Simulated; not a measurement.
input.yaml

```yaml
crystal:
  lattice:
    - [1.6834060558, -8.689124472, 0.0]
    - [1.6834060558, 8.689124472, 0.0]
    - [0.0, 0.0, 4.860656466]
  atoms:
    - { symbol: P, position: [0.0607075126, 0.9392924874, 0.9043653908] }
    - { symbol: P, position: [0.5607075126, 0.4392924874, 0.5956346092] }
    - { symbol: P, position: [0.9392924874, 0.0607075126, 0.0956346092] }
    - { symbol: P, position: [0.4392924874, 0.5607075126, 0.4043653908] }
hamiltonian:
  xc: blyp
  pseudopotentials:
    kind: paw
    paw:
      P: "pseudopotentials/P.paw"
basis:
  ecutwfc: 420
  fft_grid_basis: typed
kpoints:
  mp_grid: { grid: [9, 9, 6], shift: [0, 0, 0] }
magnetization:
  spin_polarized: false
scf:
  occupations: { method: fermi_dirac, width: 0.05 }
```

Terminal output

```
Engine: dft, x86_64-unknown-linux-gnu
Pseudopotentials: kind: paw
Pseudopotential: P, paw, valence charge 5, recommended cutoff 420 eV (normal) 
Functional definition: BLYP
  parameter beta = 0.0042
  parameter a = 0.04918
  parameter b = 0.132
  parameter c = 0.2533
  parameter d = 0.349
  exchange = b88_x(beta = beta)
  correlation = lyp_c(a = a, b = b, c = c, d = d)
Crystal: 4 atoms, lattice volume = 142.197 Å³
Basis set: ecut = 420 eV, 2769 PW (Γ), exchange–correlation on 120×120×72 points (8 copies of the dense FFT grid, shifted against one another)
Bands: 14, of which v1, the nominal top of the filled ones, is band 10 counted from 1 (9 counted from 0)
Symmetry: 8 space group operations
Space group: Cmce (ITA 64), of the structure as read, at distance tolerance 5.2e-5 Å
k-points: 100 of 486
Non-local potential: P, projectors of the file, l = 0: 2, l = 1: 2, l = 2: 2
PAW form: soft (Blöchl's): semilocal exchange-correlation on the pseudo side does not see the compensation charge
PAW frozen core: P, regenerated for the run's functional, and the local potential with it (the file was generated under x = pbe(κ = 0.804, μ = 0.2195149727645171), c = pbe(β = 0.06672455060314922))
PAW one-centre angular grid: P, 110 points (default); XC on 64 Gauss nodes
Initial density: superposition of atomic densities (neutral atoms: chi_scale 0, normalization atom), corrected by the library's trained network
Initial wavefunctions: pseudopotential atomic-orbital guess
Functional: x = b88, c = lyp
SCF iter   1: F=—  HF=-3038.924626 eV  |F-HF|=—  |Δ(HF+E_count)|=         —  Δρ=5.21e-3  dr2=5.49e-2  ethr=1.77e-3  ⟨swp⟩=8.4  Hψ=11173  notcnv=0
SCF iter   2: F=—  HF=-3038.910414 eV  |F-HF|=—  |Δ(HF+E_count)|=   1.42e-2  Δρ=2.40e-3  dr2=1.07e-2  ethr=2.74e-4  ⟨swp⟩=3.1  Hψ=3206  notcnv=0
SCF iter   3: F=—  HF=-3038.907557 eV  |F-HF|=—  |Δ(HF+E_count)|=   2.86e-3  Δρ=3.67e-4  dr2=7.08e-4  ethr=5.34e-5  ⟨swp⟩=2.7  Hψ=2550  notcnv=0
SCF iter   4: F=—  HF=-3038.907461 eV  |F-HF|=—  |Δ(HF+E_count)|=   9.67e-5  Δρ=1.22e-4  dr2=1.13e-4  ethr=3.54e-6  ⟨swp⟩=2.4  Hψ=2011  notcnv=0
SCF iter   5: F=—  HF=-3038.907453 eV  |F-HF|=—  |Δ(HF+E_count)|=   8.15e-6  Δρ=4.49e-5  dr2=9.30e-6  ethr=5.66e-7  ⟨swp⟩=2.2  Hψ=2097  notcnv=0
SCF iter   6: F=—  HF=-3038.907447 eV  |F-HF|=—  |Δ(HF+E_count)|=   6.06e-6  Δρ=1.33e-5  dr2=4.55e-7  ethr=4.65e-8  ⟨swp⟩=2.6  Hψ=2370  notcnv=0
SCF iter   7: F=-3038.907447 eV  HF=-3038.907447 eV  |F-HF|=9.68e-9  |Δ(HF+E_count)|=   2.17e-9  Δρ=4.09e-6  dr2=3.84e-8  ethr=5.00e-10  ⟨swp⟩=3.0  Hψ=3446  notcnv=0
SCF 1 converged in 7 iterations: F = -3038.907447 eV  dr2 = 3.84e-8
SCF converged after 7 iterations
Free energy (F): -3038.907447 eV
Harris-Foulkes:  -3038.907447 eV  (|F-HF|=9.68e-9)
Internal energy: -3038.907445 eV  (E = F + TS)
E sigma→0 (E₀):  -3038.907446 eV
Entropy (-TS):   -0.000001 eV (-0.000 meV/atom)
Fermi energy:    2.261885 eV
--- Per-component energies (eV) ---
  E_band       = -84.265197
  E_kinetic    = 277.299914
  E_local      = -1151.371930  (includes V_loc(G=0)·N_el)
  E_nonlocal   = 139.940815
  E_hartree    = 456.844506
  E_xc         = -238.554700
  E_vxc        = -231.570056  (∫ρ·V_xc dr)
  E_paw        = -2298.980154  (= ΣΔE_a)
  E_vpaw       = -32.254332  (= ΣTr[D̂ρ^β])
  E_aug_tail   = 0.000014  (compensation charges beyond the density's cutoff)
  E_ewald      = -224.151551
  E_core_change = 0.065642  (= ΣΔE_core)
  E_smearing   = -0.000001  (= −TS)
  E_closure    = 0.000000  (closes the sum)
  Σ components = -3038.907447   (vs F -3038.907447, Δ=0.00e0)
```

Run time: the run behind this (4 atoms in its input) needed 19 s of wall time on one thread (processor not recorded). The program was a development build.
